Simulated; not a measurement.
Ordered cells of (Zn,Cd)Se on the zincblende lattice and the end members ZnSe and CdSe in the same lattice type (22.72 and 28.87 Å³ an atom), all relaxed with r2SCAN in a PAW code; x is the share of Cd. Simulated, non-magnetic, generated structures, which need not be known phases.

- ZnCdSe2 (R3m, 4 atoms): the symmetry is R3m (No. 160, trigonal); conventional cell a = 4.159 Å, c = 20.590 Å, 25.70 Å³ an atom. Around Zn lie 4 Se at 2.44–2.51 Å; around Cd lie 4 Se at 2.61–2.64 Å; around Se lie 3 Zn at 2.51 Å and 1 Cd at 2.64 Å; around Se lie 1 Zn at 2.44 Å and 3 Cd at 2.61 Å.
- ZnCdSe2 (P-4m2, 4 atoms): the symmetry is P-4m2 (No. 115, tetragonal); conventional cell a = 4.151 Å, c = 5.955 Å, 25.65 Å³ an atom. Zn is surrounded by 4 Se at 2.47 Å; Se is surrounded by 2 Zn at 2.47 Å and 2 Cd at 2.64 Å; Cd is surrounded by 4 Se at 2.64 Å.

```
                    cell      x  energy above the end members (meV/atom)  volume against the straight line (%)
  ZnCdSe2 (R3m, 4 atoms)  0.500                                      +28                                  -0.4
ZnCdSe2 (P-4m2, 4 atoms)  0.500                                      +16                                  -0.6
```
The energies are static r2SCAN values for these orderings, counted from the weighted end members.

Run times: 16 timed runs behind this (inputs of 2 to 4 atoms) needed 2.1 s to 2.2 min of wall time each (median 19 s), on 2 threads of Arm Neoverse V1 or Arm Neoverse V2 (where recorded). Some hosts were shared with other jobs. The program was a development build.
